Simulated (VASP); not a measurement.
# SnTe (Fm-3m) in VASP: further runs

The runs below take SnTe through single point, with LDA.

All numbers are computed with VASP 6.6.1; they aren't measurements. Logs are shortened: lines on timing, memory, paths and dates and some standing lists are left out, and cuts for length are marked.

**Measured values to compare with.**

From a printed reference work, textbook, for a bulk crystal of SnTe at 300 K: band gap 0.18 eV (direct).

The results are compared with them further down.

## Step 1: The cell of the first run

The structure is cubic, space group Fm-3m (No. 225). Conventional cell: a = 6.238 Å, b = 6.238 Å, c = 6.238 Å, α = 90.00°, β = 90.00°, γ = 90.00°. Within 4.1 Å of Sn (site symmetry m-3m) lie 6 Te at 3.12 Å. Te (site symmetry m-3m) has 6 Sn at 3.12 Å within 4.1 Å.

## Step 2: Single point, LDA

File INCAR:

```
PREC     = Accurate       # precision mode
ENCUT    = 500            # plane-wave cutoff, eV
EDIFF    = 1E-6           # SCF threshold, eV
ISMEAR   = 0              # smearing method
SIGMA    = 0.01           # smearing width, eV
LREAL    = F              # projectors in reciprocal space
LASPH    = T              # aspherical terms in the spheres
NELM     = 120            # most SCF steps
ALGO     = Normal         # electronic algorithm
ISIF     = 2              # what is computed and relaxed
LWAVE    = F              # write WAVECAR
LCHARG   = T              # write CHGCAR
GGA      = CA             # functional
LELF     = T              # ELF
LVHAR    = T            
NBANDS   = 17             # bands
GGA_COMPAT= F
```

File KPOINTS:

```
Automatic mesh
0
Gamma
  6 6 6
```

File POSCAR:

```
SnTe
1.0
    0.0000000000      3.1190210562      3.1190210562
    3.1190210562      0.0000000000      3.1190210562
    3.1190210562      3.1190210562      0.0000000000
Sn Te
1 1
Direct
    0.0000000000      0.0000000000      0.0000000000
    0.5000000000      0.5000000000      0.5000000000
```

Potentials or basis: VASP PAW LDA potentials, release 64 (Sn_d, Te).

On the command line:

```
cat potpaw_LDA.64/Sn_d/POTCAR potpaw_LDA.64/Te/POTCAR > POTCAR
mpirun -np 1 vasp_std > vasp.out
```

OUTCAR:

```text
PREC = Accurate
   ENCUT = 500
   EDIFF = 1E-6
   ISMEAR = 0
   LREAL = F
   LASPH = T
   NELM = 120
   ISIF = 2
   GGA = CA

 ion  position               nearest neighbor table
   1  0.000  0.000  0.000-   2 3.12   2 3.12   2 3.12   2 3.12   2 3.12   2 3.12
   2  0.500  0.500  0.500-   1 3.12   1 3.12   1 3.12   1 3.12   1 3.12   1 3.12

  LATTYP: Found a face centered cubic cell.
 ALAT       =     6.2380421124

  Lattice vectors:

 A1 = (   0.0000000000,   3.1190210562,   3.1190210562)
 A2 = (   3.1190210562,   0.0000000000,   3.1190210562)
 A3 = (   3.1190210562,   3.1190210562,   0.0000000000)

Analysis of symmetry for initial positions (statically):
=====================================================================
 Subroutine PRICEL returns:
 Original cell was already a primitive cell.

 Routine SETGRP: Setting up the symmetry group for a
 face centered cubic supercell.

 Subroutine GETGRP returns: Found 48 space group operations
 (whereof 48 operations were pure point group operations)
 out of a pool of 48 trial point group operations.

The static configuration has the point symmetry O_h .

Analysis of symmetry for dynamics (positions and initial velocities):
=====================================================================
 Subroutine PRICEL returns:
 Original cell was already a primitive cell.

 Routine SETGRP: Setting up the symmetry group for a
 face centered cubic supercell.

 Subroutine GETGRP returns: Found 48 space group operations
 (whereof 48 operations were pure point group operations)
 out of a pool of 48 trial point group operations.

The dynamic configuration has the point symmetry O_h .

 Subroutine INISYM returns: Found 48 space group operations
 (whereof 48 operations are pure point group operations),
 and found     1 'primitive' translations

----------------------------------------------------------------------------------------

                                     Primitive cell

  volume of cell :      60.6855

  direct lattice vectors                    reciprocal lattice vectors
     0.000000000  3.119021056  3.119021056    -0.160306709  0.160306709  0.160306709
     3.119021056  0.000000000  3.119021056     0.160306709 -0.160306709  0.160306709
     3.119021056  3.119021056  0.000000000     0.160306709  0.160306709 -0.160306709

[... 69 lines left out ...]
   LNONCOLLINEAR =      F non collinear calculations
   LSORBIT =      F    spin-orbit coupling
   LASPH  =      T    aspherical Exc in radial PAW
   ENCUT  =  500.0 eV  36.75 Ry    6.06 a.u.   8.04  8.04  8.04*2*pi/ulx,y,z
   NELM   =    120;   NELMIN=  2; NELMDL= -5     # of ELM steps
   EDIFF  = 0.1E-05   stopping-criterion for ELM
   LREAL  =      F    real-space projection
   EDIFFG = 0.1E-04   stopping-criterion for IOM
   NSW    =      0    number of steps for IOM
   IBRION =     -1    ionic relax: 0-MD 1-quasi-New 2-CG
   NFREE  =      0    steps in history (QN), initial steepest desc. (CG)
   ISIF   =      2    stress and relaxation
   ISYM   =      2    0-nonsym 1-usesym 2-fastsym
   POTIM  = 0.5000    time-step for ionic-motion
   TEBEG  =    0.0;   TEEND  =   0.0 temperature during run
   PSTRESS=    0.0 pullay stress
   NELECT =      20.0000    total number of electrons
   NUPDOWN=      -1.0000    fix difference up-down
   EMIN   =  10.00;   EMAX   =-10.00  energy-range for DOS
   EFERMI =   0.00;   METHOD = LEGACY
   ISMEAR =     0;   SIGMA  =   0.01  broadening in eV -4-tet -1-fermi 0-gaus
   EFERMI_NEDOS =   21; number of points for ismear=-14 and -15
   IALGO  =     38    algorithm
   IMIX   =      4    mixing-type and parameters
     AMIX     =   0.40;   BMIX     =  1.00
     AMIX_MAG =   1.60;   BMIX_MAG =  1.00
  volume/ion in A,a.u.               =      30.34       204.76
  Fermi-wavevector in a.u.,A,eV,Ry     =   1.130811  2.136922 17.398212  1.278733
  Thomas-Fermi vector in A             =   2.267508
   LORBIT       =      0    0 simple, 1 ext, 2 COOP (PROOUT), +10 PAW based schemes
   GGA     = CA    functional components
   LHFCALC =     F    Hartree Fock is set to
   AEXX    =    0.0000 exact exchange contribution
   IVDW    =     0    specifies the selected vdW correction
   LEPSILON=     F    determine dielectric tensor
   LRPA    =     F    only Hartree local field effects (RPA)
 non-spin polarized calculation
 Gauss-broadening in eV      SIGMA  =   0.01
  energy-cutoff  :      500.00
  volume of cell :       60.69
 maximum number of plane-waves:      1572
   NGX = 17   NGY = 17   NGZ = 17

 number of electron      20.0000007 magnetization

 Free energy of the ion-electron system (eV)
  ---------------------------------------------------
  ext. energy  EPLUGINS =         0.00000000
  ---------------------------------------------------
  free energy    TOTEN  =        -8.83419544 eV

  energy without entropy =       -8.83419544  energy(sigma->0) =       -8.83419544

 E-fermi :   7.1987     XC(G=0):  -9.8759

 val. band max:        7.0534042704   @ k =   0.5000   0.0000   0.0000
 cond. band min:       7.2600177769   @ k =   0.5000   0.0000   0.0000
 fundamental gap:      0.2066135066
 Fermi energy:         7.1987315580

 k-point     1 :       0.0000    0.0000    0.0000
  band No.  band energies     occupation
      1     -14.7005      2.00000
      2     -14.7005      2.00000
      3     -14.6891      2.00000
      4     -14.6891      2.00000
      5     -14.6891      2.00000
      6      -5.9241      2.00000
[... 297 lines left out ...]
      4     -14.6809      2.00000
      5     -14.6765      2.00000
      6      -4.1623      2.00000
[... 9 lines left out ...]
     16      17.3499      0.00000
     17      18.4013      0.00000

------------------------ aborting loop because EDIFF is reached ----------------------------------------

  FORCE on cell =-STRESS in cart. coord.  units (eV):
  Direction    XX          YY          ZZ          XY          YZ          ZX
  --------------------------------------------------------------------------------------
  -------------------------------------------------------------------------------------
  Total       -0.0163012     -0.0163012     -0.0163012      0.0000000     -0.0000000      0.0000000
  in kB       -0.4303738     -0.4303738     -0.4303738      0.0000000     -0.0000000      0.0000000
  external PRESSURE =      -0.4303738 kB  Pullay stress =       0.0000000 kB

 VOLUME and BASIS-vectors are now :
 -----------------------------------------------------------------------------
  energy-cutoff  :      500.00
  volume of cell :       60.69
      direct lattice vectors                 reciprocal lattice vectors
     0.000000000  3.119021056  3.119021056    -0.160306709  0.160306709  0.160306709
     3.119021056  0.000000000  3.119021056     0.160306709 -0.160306709  0.160306709
     3.119021056  3.119021056  0.000000000     0.160306709  0.160306709 -0.160306709

 POSITION                                       TOTAL-FORCE (eV/Angst)
 -----------------------------------------------------------------------------------
      0.00000      0.00000      0.00000        -0.000000      0.000000     -0.000000
      3.11902      3.11902      3.11902         0.000000      0.000000      0.000000
 -----------------------------------------------------------------------------------
    total drift:                                0.000000     -0.000000     -0.000000

  FREE ENERGIE OF THE ION-ELECTRON SYSTEM (eV)
  ---------------------------------------------------
  free  energy   TOTEN  =        -8.8341954353 eV

  energy  without entropy=       -8.8341954353  energy(sigma->0) =       -8.83419544
```

OSZICAR:

```text
N       E                     dE             d eps       ncg     rms          rms(c)
DAV:   1     0.123118642472E+03    0.12312E+03   -0.93382E+03   561   0.134E+03
DAV:   2     0.257201398356E+01   -0.12055E+03   -0.11697E+03   576   0.328E+02
DAV:   3    -0.855085745223E+01   -0.11123E+02   -0.11036E+02   696   0.891E+01
DAV:   4    -0.887917902220E+01   -0.32832E+00   -0.32812E+00   611   0.158E+01
DAV:   5    -0.889219815908E+01   -0.13019E-01   -0.13019E-01   787   0.309E+00    0.551E+00
DAV:   6    -0.883973683837E+01    0.52461E-01   -0.10103E-01   753   0.231E+00    0.352E+00
DAV:   7    -0.883531934466E+01    0.44175E-02   -0.43772E-02   728   0.112E+00    0.633E-01
DAV:   8    -0.883417535668E+01    0.11440E-02   -0.76317E-03   673   0.699E-01    0.169E-01
DAV:   9    -0.883421516556E+01   -0.39809E-04   -0.58481E-04   707   0.211E-01    0.626E-02
DAV:  10    -0.883419500768E+01    0.20158E-04   -0.74530E-05   732   0.759E-02    0.253E-02
DAV:  11    -0.883419590321E+01   -0.89553E-06   -0.17280E-05   683   0.339E-02    0.127E-02
DAV:  12    -0.883419543534E+01    0.46787E-06   -0.18634E-06   508   0.133E-02
   1 F= -.88341954E+01 E0= -.88341954E+01  d E =-.509246E-20
```

Run time: 10 s. Hardware: 1 thread of AMD EPYC 7R13 (Zen 3), shared host; peak memory 0.13 GiB.

Results:

```yaml
Free_energy: -8.8342 eV
Pressure: 0.0 GPa
Band_gap_on_the_k_mesh: 0.21 eV
```

Caveat: semilocal functionals underestimate gaps, and a narrow one can read as zero; spin-orbit coupling is left out, which moves the levels of the heavy elements.

(Continued in part 2 of 2.)
